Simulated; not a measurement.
## Relaxing an invented VNiC₆N₆ structure

Level of theory: DFT PBE, scalar-relativistic, plane waves, PAW. Cutoff 420 eV, Gaussian smearing, Γ-centred meshes. Cell and atoms relax first on a coarse mesh and then on a finer one. In between, the cell is made exact in the group found at 0.06 Å. In metals the finer mesh still leaves noise of several meV/atom or more. The steps can't lower the symmetry of their start. Collinear spin, starting moments V 2.0; Ni 2.0 μB.

The guess for VNiC₆N₆ was made by a generator: cyanide-bridged rock-salt net of two metals, 0 guest cations a cell (Fm-3m, No. 225). Lengths were set from tabulated atomic sizes, so they are only a guess.

```
CELL_PARAMETERS angstrom
0.00000 5.09450 5.09450
5.09450 0.00000 5.09450
5.09450 5.09450 0.00000
ATOMIC_POSITIONS crystal
V 0.00000 0.00000 0.00000
Ni 0.50000 0.50000 0.50000
C 0.81186 0.18814 0.18814
C 0.18814 0.81186 0.18814
C 0.18814 0.18814 0.81186
C 0.18814 0.81186 0.81186
C 0.81186 0.18814 0.81186
C 0.81186 0.81186 0.18814
N 0.69703 0.30297 0.30297
N 0.30297 0.69703 0.30297
N 0.30297 0.30297 0.69703
N 0.30297 0.69703 0.69703
N 0.69703 0.30297 0.69703
N 0.69703 0.69703 0.30297
```

The zero of energy is the elements' standard structures at the same level (N₂ as a molecule); no fitted shifts are applied.

Q: Describe the relaxed structure.

A: The symmetry stays Fm-3m (No. 225). The volume per atom grows by 8.2 %, from 18.9 to 20.4 Å³. The shortest distance stays 1.17 Å (C–N). Conventional cell: a = 10.461 Å. V is surrounded by 6 C at 2.08 Å; around Ni lie 6 N at 1.98 Å; around C lie 1 N at 1.17 Å and 1 V at 2.08 Å; N is surrounded by 1 C at 1.17 Å and 1 Ni at 1.98 Å.

```xyz
14
Lattice="0.0000 5.2305 5.2305 5.2305 0.0000 5.2305 5.2305 5.2305 0.0000" Properties=species:S:1:pos:R:3 pbc="T T T"
V     0.0000    0.0000    0.0000
Ni    5.2305    5.2305    5.2305
C     2.0817    5.2305    5.2305
C     5.2305    2.0817    5.2305
C     5.2305    5.2305    2.0817
C     8.3793    5.2305    5.2305
C     5.2305    8.3793    5.2305
C     5.2305    5.2305    8.3793
N     3.2483    5.2305    5.2305
N     5.2305    3.2483    5.2305
N     5.2305    5.2305    3.2483
N     7.2127    5.2305    5.2305
N     5.2305    7.2127    5.2305
N     5.2305    5.2305    7.2127
```

Q: How does it come out in energy, and is it a metal?

A: The energy over the elements is +0.50 eV/atom. The gap on the 6×6×6 mesh of the 14-atom cell is 0 eV (a metal) and the net moment per atom is 0.21 μB. The moment by site is V 1.0; Ni 1.2 μB.

The separate elements lie lower, so it is unstable against them.

The last run used collinear spin and Gaussian smearing of 0.10 eV. In such compounds of Ni and V a zero gap at this level may well be an artefact, since no Hubbard U is applied. The reference form of C is held partly by dispersion forces, which this level lacks. The magnetic state reached may not be the lowest. A structure relaxed within its symmetry needn't be a true minimum. Site moments count only spheres around the atoms; the net moment includes the space between them.

Wall time of the runs with 14 atoms in the input, where recorded: PBE single point, 14 s; PBE cell relaxation (2 runs), 85 s to 2.5 min each. They ran on one thread of Intel Xeon 6975P-C (Granite Rapids). Launch command: `dft run input.yaml --threads 1 --pin off --max-ram 2560MiB --backend cpu --events-out ev --progress --plain --runs-dir out`. The times give a sense of scale, and aren't a controlled comparison. The hosts were shared with other jobs. The program was a development build.
